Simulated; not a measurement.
An ordered 8-atom cell of Al₃GaN₄ on the wurtzite lattice (Cm): a relaxation of cell and atoms in a plane-wave code (r2SCAN). The starting cell comes from a relaxation with PBE.

```yaml
crystal:
  lattice:
    - [5.7682982783, -1.5757193725, -0.0280118263]
    - [5.7682982783, 1.5757193725, -0.0280118263]
    - [-2.5555961221, 0.0, 4.819216414]
  atoms:
    - { symbol: Al, position: [7.38672e-05, 7.38672e-05, 0.3340069491] }
    - { symbol: Al, position: [0.2513488893, 0.2513488893, 0.9177729813] }
    - { symbol: "N", position: [0.811708305, 0.811708305, 0.1381511473] }
    - { symbol: "N", position: [0.0620533143, 0.0620533143, 0.7278579619] }
    - { symbol: Al, position: [0.5027553659, 0.5027553659, 0.8352509058] }
    - { symbol: Ga, position: [0.7504750512, 0.7504750512, 0.417817122] }
    - { symbol: "N", position: [0.3151167737, 0.3151167737, 0.6552431739] }
    - { symbol: "N", position: [0.5564684333, 0.5564684333, 0.2238997586] }
kpoints:
  mp_grid: { grid: [8, 8, 6] }
hamiltonian:
  xc: r2scan
scf:
  occupations: { method: fermi_dirac, width: 0.02 }
relax:
  f_tol: 0.005
  cell: {}
```

The trajectory has 5 recorded frames, each with positions in Å and forces in eV/Å. Some frames, the last among them, repeat a geometry solved again on a basis re-selected at its cell; pressure is positive in compression.

Step 1: energy 0.0 meV/atom from step 1, largest force component 0.089 eV/Å, pressure -5.01 GPa
```xyz
8
Lattice="5.7683 -1.5757 -0.0280 5.7683 1.5757 -0.0280 -2.5556 0.0000 4.8192" Properties=species:S:1:pos:R:3:forces:R:3 pbc="T T T"
Al   -0.8527    0.0000    1.6096    0.0011    0.0000   -0.0106
Al    0.5543    0.0000    4.4089    0.0074    0.0000   -0.0007
N     9.0113    0.0000    0.6203   -0.0484    0.0000    0.0535
N    -1.1442    0.0000    3.5042   -0.0037    0.0000   -0.0009
Al    3.6655    0.0000    3.9971   -0.0242    0.0000   -0.0004
Ga    7.5902    0.0000    1.9715    0.0082    0.0000    0.0082
N     1.9608    0.0000    3.1401   -0.0155    0.0000   -0.0887
N     5.8476    0.0000    1.0478    0.0750    0.0000    0.0396
```

Question: How does the relaxation go on, and where does it end?

Answer:
Step 2: energy -3.6 meV/atom from step 1, largest force component 0.013 eV/Å, pressure -2.25 GPa
```xyz
8
Lattice="5.7398 -1.5684 -0.0290 5.7398 1.5684 -0.0290 -2.5439 0.0000 4.7971" Properties=species:S:1:pos:R:3:forces:R:3 pbc="T T T"
Al   -0.8475    0.0000    1.6026   -0.0004    0.0000   -0.0027
Al    0.5505    0.0000    4.3883    0.0021    0.0000    0.0007
N     8.9654    0.0000    0.6174   -0.0060    0.0000    0.0103
N    -1.1402    0.0000    3.4880   -0.0036    0.0000   -0.0014
Al    3.6454    0.0000    3.9774   -0.0036    0.0000    0.0023
Ga    7.5531    0.0000    1.9608    0.0021    0.0000   -0.0013
N     1.9491    0.0000    3.1219   -0.0021    0.0000   -0.0130
N     5.8213    0.0000    1.0430    0.0113    0.0000    0.0052
```

Step 3: energy -4.5 meV/atom from step 1, largest force component 0.006 eV/Å, pressure +0.09 GPa
```xyz
8
Lattice="5.7176 -1.5624 -0.0292 5.7176 1.5624 -0.0292 -2.5343 0.0000 4.7791" Properties=species:S:1:pos:R:3:forces:R:3 pbc="T T T"
Al   -0.8441    0.0000    1.5969   -0.0001    0.0000   -0.0006
Al    0.5480    0.0000    4.3718    0.0056    0.0000   -0.0010
N     8.9305    0.0000    0.6151   -0.0007    0.0000   -0.0038
N    -1.1363    0.0000    3.4748    0.0015    0.0000   -0.0001
Al    3.6311    0.0000    3.9623   -0.0027    0.0000   -0.0007
Ga    7.5239    0.0000    1.9525    0.0003    0.0000    0.0039
N     1.9411    0.0000    3.1093   -0.0006    0.0000    0.0036
N     5.7991    0.0000    1.0389   -0.0033    0.0000   -0.0013
```

Step 4: energy -4.5 meV/atom from step 1, largest force component 0.001 eV/Å, pressure 0.00 GPa
```xyz
8
Lattice="5.7183 -1.5627 -0.0292 5.7183 1.5627 -0.0292 -2.5346 0.0000 4.7797" Properties=species:S:1:pos:R:3:forces:R:3 pbc="T T T"
Al   -0.8443    0.0000    1.5970    0.0001    0.0000    0.0006
Al    0.5483    0.0000    4.3723    0.0003    0.0000    0.0005
N     8.9316    0.0000    0.6150   -0.0004    0.0000   -0.0006
N    -1.1364    0.0000    3.4752   -0.0005    0.0000   -0.0005
Al    3.6316    0.0000    3.9628    0.0011    0.0000    0.0001
Ga    7.5249    0.0000    1.9530    0.0000    0.0000   -0.0002
N     1.9415    0.0000    3.1098   -0.0001    0.0000    0.0003
N     5.7998    0.0000    1.0390   -0.0006    0.0000   -0.0001
```

Step 5: energy -4.4 meV/atom from step 1, largest force component 0.001 eV/Å, pressure 0.00 GPa
```xyz
8
Lattice="5.7183 -1.5627 -0.0292 5.7183 1.5627 -0.0292 -2.5346 0.0000 4.7797" Properties=species:S:1:pos:R:3:forces:R:3 pbc="T T T"
Al   -0.8443    0.0000    1.5970    0.0001    0.0000    0.0005
Al    0.5483    0.0000    4.3723    0.0003    0.0000    0.0005
N     8.9316    0.0000    0.6150   -0.0004    0.0000   -0.0006
N    -1.1364    0.0000    3.4752   -0.0005    0.0000   -0.0005
Al    3.6316    0.0000    3.9628    0.0011    0.0000    0.0001
Ga    7.5249    0.0000    1.9530    0.0000    0.0000   -0.0002
N     1.9415    0.0000    3.1098   -0.0001    0.0000    0.0003
N     5.7998    0.0000    1.0390   -0.0006    0.0000   -0.0001
```

The walk took 4 steps, besides SCFs solved again on a fresh basis, and changed the volume by -2.5 %. The last SCF, on a fresh basis, lies 4.4 meV an atom below the first. At the end: it is monoclinic, Cm (No. 8); a = 11.437 Å, b = 3.125 Å, c = 5.410 Å, β = 118.2° in the conventional setting, 10.65 Å³ an atom. Around Al lie 4 N at 1.89–1.90 Å; around Al lie 4 N at 1.88–1.91 Å; around N lie 3 Al at 1.89–1.90 Å and 1 Ga at 1.94 Å; around N lie 4 Al at 1.90–1.91 Å; around Ga lie 4 N at 1.93–1.95 Å; around N lie 2 Al at 1.88–1.89 Å and 2 Ga at 1.93 Å; around N lie 3 Al at 1.89 Å and 1 Ga at 1.95 Å.

Run as `dft run input.yaml --threads 4 --pin off --max-ram 6451MiB --backend cpu --events-out ev --progress --plain --runs-dir out`. Wall time 74 s on 4 threads of AMD EPYC 7R43 64-Core Processor (Zen 3), on a shared host, load about 0.7 per core; peak host memory 0.91 GiB.

All values are calculated for a non-magnetic cell, which may be hypothetical.
